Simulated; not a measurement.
Input

```yaml
crystal:
  lattice:
    - [3.7640418302, 0.0, 0.0]
    - [-1.8820209151, 3.2597558458, 0.0]
    - [0.0, 0.0, 12.2933606174]
  atoms:
    - { symbol: Na, position: [0.0, 0.0, 0.0] }
    - { symbol: Na, position: [0.0, 0.0, 0.5] }
    - { symbol: Na, position: [0.3333333333, 0.6666666667, 0.25] }
    - { symbol: Na, position: [0.6666666667, 0.3333333333, 0.75] }
hamiltonian:
  xc: r2scan
  pseudopotentials:
    kind: paw
    paw:
      Na: "pseudopotentials/Na.paw"
basis:
  ecutwfc: 500
  fft_grid_basis: typed
kpoints:
  mp_grid: { grid: [10, 10, 3], shift: [0, 0, 0] }
magnetization:
  spin_polarized: false
scf:
  occupations: { method: fermi_dirac, width: 0.1 }
relax:
  max_steps: 60
  f_tol: 0.01
  cell: {}
output:
  write_density: true
  write_potential: true
  elf: true
  volumetric_format: npy
```

Output

```
Engine: dft, x86_64-unknown-linux-gnu
Pseudopotentials: kind: paw
Pseudopotential: Na, paw, valence charge 9, recommended cutoff 500 eV (meta_gga) 
Functional definition: r2SCAN
  parameter k0 = 0.174
  parameter k1 = 0.065
  parameter a1 = 4.9479
  exchange = r2scan_x(k0 = k0, k1 = k1, a1 = a1)
  correlation = r2scan_c
Crystal: 4 atoms, lattice volume = 150.838 Å³
Basis set: ecut = 500 eV, 3825 PW (Γ), exchange–correlation on 120×120×360 points (64 copies of the dense FFT grid, shifted against one another)
Bands: 22, of which v1, the nominal top of the filled ones, is band 18 counted from 1 (17 counted from 0)
Symmetry: 24 space group operations
Space group: P63/mmc (ITA 194), of the structure as read, at distance tolerance 5.3e-5 Å
k-points: 28 of 300
Non-local potential: Na, projectors of the file, l = 0: 3, l = 1: 2, l = 2: 1
PAW form: soft (Blöchl's): semilocal exchange-correlation on the pseudo side does not see the compensation charge
PAW frozen core: Na, regenerated for the run's functional (the file was generated under x = pbe(κ = 0.804, μ = 0.2195149727645171), c = pbe(β = 0.06672455060314922))
PAW one-centre angular grid: Na, 302 points (default); XC on 339 of its mesh's 2595 points in the sphere
Initial density: superposition of atomic densities (neutral atoms: chi_scale 0, normalization atom), corrected by the library's trained network
Initial wavefunctions: pseudopotential atomic-orbital guess
Functional: x = r2scan, c = r2scan; τ floored in thin density (d = 2e-4 eV/Å³)
SCF iter   1: F=—  HF=-5954.510372 eV  |F-HF|=—  |Δ(HF+E_count)|=         —  Δρ=7.14e-3  dr2=3.42e-2  dr2_τ=4.60e-4  ethr=1.77e-3  ⟨swp⟩=4.2  Hψ=2316  notcnv=0
SCF iter   2: F=—  HF=-5954.491279 eV  |F-HF|=—  |Δ(HF+E_count)|=   1.91e-2  Δρ=2.38e-3  dr2=4.49e-3  dr2_τ=1.23e-3  ethr=9.50e-5  ⟨swp⟩=2.0  Hψ=1451  notcnv=0
SCF iter   3: F=—  HF=-5954.492026 eV  |F-HF|=—  |Δ(HF+E_count)|=   7.46e-4  Δρ=6.19e-4  dr2=3.69e-4  dr2_τ=7.19e-5  ethr=1.25e-5  ⟨swp⟩=2.0  Hψ=1123  notcnv=0
SCF iter   4: F=—  HF=-5954.492539 eV  |F-HF|=—  |Δ(HF+E_count)|=   5.13e-4  Δρ=8.12e-5  dr2=1.57e-5  dr2_τ=7.03e-7  ethr=1.03e-6  ⟨swp⟩=2.2  Hψ=822  notcnv=0
SCF iter   5: F=—  HF=-5954.492569 eV  |F-HF|=—  |Δ(HF+E_count)|=   2.99e-5  Δρ=2.36e-5  dr2=1.77e-6  dr2_τ=3.91e-8  ethr=4.37e-8  ⟨swp⟩=1.8  Hψ=675  notcnv=0
SCF iter   6: F=-5954.492568 eV  HF=-5954.492568 eV  |F-HF|=4.28e-8  |Δ(HF+E_count)|=   7.44e-7  Δρ=5.27e-6  dr2=3.44e-8  dr2_τ=3.72e-9  ethr=2.78e-10  ⟨swp⟩=5.7  Hψ=3609  notcnv=0
SCF 1 converged in 6 iterations: F = -5954.492568 eV  dr2 = 3.44e-8
relax step   1: F+E_penalty+E_count = -5954.49256804 eV  Δ(F+E_penalty+E_count) = +0.000e0 eV  max|allowed force component| = 2.313e-18 eV/Å  Δτ_max = 0.0000 Å  P = +0.017 GPa  Ω = 150.838 Å³  (6 SCF iters, dr2 threshold 1.00e-7 eV, accepted)
Initial density: handed on by an earlier stage of this run
Initial wavefunctions: pseudopotential atomic-orbital guess (no wavefunctions were taken with the density)
iter 1 solved again at ethr=1.11e-9 eV; its pass at ethr=3.10e-3 eV (dr2=4.00e-7 eV) is discarded
SCF iter   1: F=—  HF=-5954.492568 eV  |F-HF|=—  |Δ(HF+E_count)|=         —  Δρ=5.27e-6  dr2=3.45e-8  dr2_τ=3.72e-9  ethr=1.11e-9  ⟨swp⟩=4.0  Hψ=4352  notcnv=0
SCF iter   2: F=—  HF=-5954.492568 eV  |F-HF|=—  |Δ(HF+E_count)|=   2.93e-8  Δρ=3.33e-6  dr2=1.68e-8  dr2_τ=1.41e-9  ethr=9.58e-11  ⟨swp⟩=1.8  Hψ=679  notcnv=0
SCF iter   3: F=—  HF=-5954.492568 eV  |F-HF|=—  |Δ(HF+E_count)|=   2.22e-8  Δρ=5.94e-7  dr2=1.14e-9  dr2_τ=2.76e-11  ethr=4.67e-11  ⟨swp⟩=2.9  Hψ=1104  notcnv=0
SCF iter   4: F=—  HF=-5954.492568 eV  |F-HF|=—  |Δ(HF+E_count)|=  1.52e-10  Δρ=3.01e-7  dr2=2.44e-10  dr2_τ=1.25e-11  ethr=3.17e-12  ⟨swp⟩=2.8  Hψ=1081  notcnv=0
SCF iter   5: F=-5954.492568 eV  HF=-5954.492568 eV  |F-HF|=9.09e-13  |Δ(HF+E_count)|=  1.07e-10  Δρ=7.14e-8  dr2=1.00e-11  dr2_τ=2.57e-13  ethr=1.00e-12  ⟨swp⟩=3.8  Hψ=2538  notcnv=0
SCF 2 converged in 5 iterations: F = -5954.492568 eV  dr2 = 1.00e-11
relax step   2: F+E_penalty+E_count = -5954.49256805 eV  Δ(F+E_penalty+E_count) = -8.788e-9 eV  max|allowed force component| = 2.024e-18 eV/Å  Δτ_max = 0.0000 Å  P = +0.017 GPa  Ω = 150.838 Å³  stress off target by 4.33e-2 GPa  SCF on the basis re-selected at this cell (its energy is not comparable with the rows above)  (5 SCF iters)
basis re-selected at this cell: Δ(F+E_penalty+E_count) = -8.788e-9 eV, ΔP = +0.000 GPa vs the last step (what re-selecting the basis moved, of the pressure what is left beyond the Pulay correction that the steps carried, after the strain that the cell walked since its last selection, with what the two solves' SCF thresholds leave and, on support functions, any second-order correction that the steps lacked; it is no measure of the basis error at this ecutwfc). This SCF's stress stands 4.33e-2 GPa from its target on what of the cell is left free (relax.cell.stress_tol is 5.00e-2 GPa) and its largest allowed force component is 2.02e-18 eV/Å (relax.f_tol is 1.00e-2 eV/Å): within both
SCF converged after 5 iterations
Free energy (F): -5954.492568 eV
Harris-Foulkes:  -5954.492568 eV  (|F-HF|=9.09e-13)
Internal energy: -5954.435993 eV  (E = F + TS)
E sigma→0 (E₀):  -5954.464281 eV
Entropy (-TS):   -0.056575 eV (-14.144 meV/atom)
Fermi energy:    1.658581 eV
--- Per-component energies (eV) ---
  E_band       = -1011.286335
  E_kinetic    = 480.455266
  E_local      = -5802.758478  (includes V_loc(G=0)·N_el)
  E_nonlocal   = 463.592598
  E_hartree    = 2127.436519
  E_xc         = -142.890073
  E_vxc        = -215.053679  (∫ρ·V_xc dr)
  E_paw        = -1071.007025  (= ΣΔE_a)
  E_vpaw       = -211.778266  (= ΣTr[D̂ρ^β])
  E_aug_tail   = -0.000004  (compensation charges beyond the density's cutoff)
  E_vtau       = 19.383157  (kinetic-family band-sum trace: ∫τ·v_τ [+ j·A + Jᵃ·Aᵃ] dr)
  E_ewald      = -2009.159728
  E_core_change = -0.105069  (= ΣΔE_core)
  E_smearing   = -0.056575  (= −TS)
  E_closure    = 0.000000  (closes the sum)
  Σ components = -5954.492568   (vs F -5954.492568, Δ=0.00e0)
--- Forces (eV/Å), atoms counted from 1 ---
  atom   1  Na    -0.00000000    -0.00000000     0.00000000
  atom   2  Na    -0.00000000     0.00000000     0.00000000
  atom   3  Na     0.00000000    -0.00000000     0.00000000
  atom   4  Na     0.00000000     0.00000000    -0.00000000
  max |Σ_I F_I| component: 2.46e-28 eV/Å
--- Stress (GPa, compression-positive) ---
        0.043333      -0.000000      -0.000000
       -0.000000       0.043333      -0.000000
       -0.000000      -0.000000      -0.034953
  P = ⅓ Tr σ = 0.0172 GPa (0.172 kbar)
--- Band table (eV; the first three rows and the last of 28) ---
  k-point 0: bands = ["-53.8383", "-53.8375", "-53.8374", "-53.8366", "-24.2666", "-24.2498", "-24.2496", "-24.2373", "-24.2373", "-24.2350", "-24.2350", "-24.2350", "-24.2350", "-24.2327", "-24.2327", "-24.2326", "-1.7764", "-0.6857", "-0.6856", "2.1843", "2.8493", "7.6040"]
  k-point 1: bands = ["-53.8382", "-53.8379", "-53.8370", "-53.8367", "-24.2644", "-24.2582", "-24.2412", "-24.2370", "-24.2370", "-24.2362", "-24.2362", "-24.2349", "-24.2338", "-24.2338", "-24.2330", "-24.2330", "-1.6542", "-1.2890", "0.1477", "1.1940", "4.0497", "5.7260"]
  k-point 2: bands = ["-53.8382", "-53.8374", "-53.8373", "-53.8366", "-24.2655", "-24.2501", "-24.2500", "-24.2397", "-24.2381", "-24.2369", "-24.2368", "-24.2356", "-24.2356", "-24.2351", "-24.2331", "-24.2330", "-1.6200", "-0.5322", "-0.5322", "2.3265", "2.9974", "7.7139"]
  k-point 27: bands = ["-53.8363", "-53.8363", "-53.8362", "-53.8361", "-24.2597", "-24.2589", "-24.2587", "-24.2563", "-24.2532", "-24.2524", "-24.2500", "-24.2487", "-24.2439", "-24.2418", "-24.2406", "-24.2397", "2.3970", "2.7197", "3.7366", "3.8224", "3.8511", "4.1209"]
--- Relaxed structure (1 steps of the walk, 1 accepted, 1 SCFs on fresh bases) ---
  F+E_penalty+E_count = -5954.49256805 eV   max|allowed force component| = 2.024e-18 eV/Å   (the final SCF, on the basis selected at the relaxed cell)
  cell:  # Å, volume = 150.8378 Å³
    - [3.764041830165086, 0.0, 0.0]
    - [-1.882020915082543, 3.2597558458302363, 0.0]
    - [0.0, 0.0, 12.2933606174]
  atoms:
    - { symbol: Na, position: [0.0, 0.0, 0.0] }
    - { symbol: Na, position: [0.0, 0.0, 0.5000000000000001] }
    - { symbol: Na, position: [0.33333333333333337, 0.6666666666666669, 0.25000000000000006] }
    - { symbol: Na, position: [0.6666666666666667, 0.33333333333333337, 0.7500000000000001] }
```

Launched by

```sh
dft run input.yaml --threads 1 --pin off --max-ram 3584MiB --backend cpu --events-out ev --progress --plain --runs-dir out
```

On 1 thread of Intel(R) Xeon(R) Platinum 8259CL CPU @ 2.50GHz (Skylake/Cascade Lake) (shared host) this took about 32 s of wall time and 32 s of CPU time.
